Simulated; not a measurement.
Clusters are cut from relaxed bulk C (Fd-3m, 5.69 Å³/atom, gap on the mesh 4.15 eV) and relaxed in a periodic box with vacuum; the excess energy counts from that bulk. Caps count from half an H2 molecule.

The calculation used DFT PBE, scalar-relativistic, plane waves, PAW.

Cutoff 420 eV, Gaussian smearing of 0.05 eV, energies at zero smearing, symmetry of each start kept, no spin polarisation.

```tsv
start	atoms	k mesh	excess energy (eV per host atom)	gap on the mesh (eV)	highest filled level or Fermi level under vacuum (eV)
C4H10, sphere cut	14	1×1×1	-0.829	6.91	7.62
C10H16, sphere cut	26	1×1×1	-0.509	5.64	6.51
```

Each run keeps its start's symmetry and one magnetic start, so lower states can exist.

Timing: 3 timed runs behind this needed 2.2 to 11 s of wall time each, on 4 threads of AMD EPYC 7R43 (Zen 3) or Intel Xeon Platinum 8375C (Ice Lake). Shared machines; development build.
